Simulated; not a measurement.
A run on BaO built on the rocksalt prototype left the output below. The cell was relaxed with r2SCAN and then strained (uniaxial +4.0 % along [111], other directions held), with the atoms relaxed again with r2SCAN; k points keep the names of the unstrained zone.

The cell given to it:
```cif
data_structure
_symmetry_space_group_name_H-M 'P 1'
_symmetry_Int_Tables_number 1
_cell_length_a 4.0253
_cell_length_b 4.0253
_cell_length_c 4.0253
_cell_angle_alpha 58.278
_cell_angle_beta 58.278
_cell_angle_gamma 58.278
_cell_volume 44.30
loop_
_atom_site_label
_atom_site_type_symbol
_atom_site_fract_x
_atom_site_fract_y
_atom_site_fract_z
_atom_site_occupancy
Ba1 Ba 0.00000 0.00000 0.00000 1
O1 O 0.50000 0.50000 0.50000 1
```

Abridged output:
```
scf.n_extra_bands = 4 over 8 filled bands (N_el = 16.0): the run solves 12 bands
Crystal: 2 atoms, lattice volume = 44.301 Å³
Basis set: ecut = 500 eV, 1123 PW (Γ)
Bands: 12, of which v1, the nominal top of the filled ones, is band 8 counted from 1 (7 counted from 0)
Symmetry: 12 space group operations
Space group: R-3m (ITA 166)
k-points: 65 of 512
SCF 1 converged in 7 iterations: F = -6535.936306 eV  dr2 = 7.99e-9
Free energy (F): -6535.936306 eV
Fermi energy:    7.789847 eV
--- Per-component energies (eV) ---
  E_band       = -32.349024
  E_kinetic    = 344.701272
  E_local      = -580.151032
  E_nonlocal   = 103.001784
  E_hartree    = 206.386588
  E_xc         = -232.060477
  E_vxc        = -255.732047
  E_paw        = -5410.876349
  E_vpaw       = -71.308927
  E_vtau       = 14.364304
  E_ewald      = -966.977543
  E_core_change = 0.038475
--- Forces (eV/Å), atoms counted from 1 ---
  atom   1  Ba      0.00000      0.00000      0.00000
  atom   2  O       0.00000      0.00000      0.00000
--- Stress (GPa, compression-positive) ---
       -2.780502      -1.012502      -1.012502
       -1.012502      -2.780502      -1.012502
       -1.012502      -1.012502      -2.780502
  P = ⅓ Tr σ = -2.7805 GPa (-27.805 kbar)
--- Band table (eV; the first three rows and the last of 65) ---
  k-point 0: bands = […, -3.0149, -2.9661, -2.9661, 7.4149, 7.4572, 7.4572, 11.7752, 12.7214, 13.1202, 13.1202]
  k-point 1: bands = […, -3.0242, -3.0222, -2.9882, 7.1680, 7.2424, 7.3002, 12.3937, 12.7812, 13.0537, 13.3972]
  k-point 2: bands = […, -3.1545, -3.0415, -3.0408, 6.6200, 6.8554, 6.9573, 12.6010, 13.6878, 13.9745, 14.1541]
  k-point 64: bands = […, -3.1325, -3.0470, -3.0470, 6.0393, 6.5860, 6.5860, 13.0135, 15.1924, 15.1924, 15.4603]
```

bands.tsv, columns around the gap (it counts bands from 0):
```tsv
# k_distance	band_3	band_4	band_5	band_6	band_7	band_8	band_9	band_10	band_11
# fermi_ev = 7.789847
# [0, 0, 0] at k_distance = 0.000000
# [0.5, 0, 0.5] at k_distance = 1.119013
# [0.625, 0.25, 0.625] at k_distance = 1.509507
# [0.375, 0.375, 0.75] at k_distance = 2.203542
# [0.5, 0.5, 0.5] at k_distance = 2.897577
# [0.5, 0.25, 0.75] at k_distance = 3.698979
# [0, 0.5, 0.5] at k_distance = 4.962917
# levels_relative_to = fermi_ev
0.000	-10.756	-10.756	-0.375	-0.333	-0.333	3.985	4.932	5.330	5.330
1.119	-11.312	-11.255	-0.171	-0.156	0.000	2.496	6.429	8.869	9.361
1.510	-11.179	-11.123	-0.826	-0.625	-0.135	3.734	6.816	7.376	8.636
2.204	-11.179	-11.123	-0.826	-0.625	-0.135	3.734	6.816	7.376	8.636
2.898	-10.837	-10.837	-1.751	-1.204	-1.204	5.224	7.403	7.403	7.670
3.699	-11.648	-10.862	-1.190	-0.199	-0.170	4.873	4.997	7.281	9.845
4.963	-11.312	-11.255	-0.171	-0.156	0.000	2.496	6.429	8.869	9.361
```
In order the rows are Γ, X, U, K, L, W, X.

**Question.** Write the input file that gave this output.

**Answer.**
```yaml
crystal:
  # lattice and atoms as above
kpoints:
  mp_grid: { grid: [8, 8, 8] }
  band_path:
    path:
      - [0.0, 0.0, 0.0]
      - [0.5, 0.0, 0.5]
      - [0.625, 0.25, 0.625]
      - [0.375, 0.375, 0.75]
      - [0.5, 0.5, 0.5]
      - [0.5, 0.25, 0.75]
      - [0.0, 0.5, 0.5]
    npoints: 1
hamiltonian:
  xc: r2scan
scf:
  occupations: { method: fixed }
  n_extra_bands: 4
output:
  forces: true
  stress: true
  eigenvalues: true
```
The term E_vtau belongs to a meta-GGA, which reads the kinetic-energy density. A single point prints forces and stress when the output block asks for them. The lines shown narrow the functional down without fixing it; this is the one that was run. Keys that only write grids to files are left aside. This is the file that was run; thresholds and some counts can't be read off the log exactly.

Run as `dft run input.yaml --threads 2 --pin off --max-ram 2211MiB --backend cpu --events-out ev --progress --plain --runs-dir out`.

Spin-unpolarised throughout; all numbers are computed.

The runs are scalar-relativistic, without spin-orbit coupling.

The r2SCAN single point behind this (2 atoms in its input) took 2.9 s of wall time on 2 threads (processor not recorded). The program was a development build.
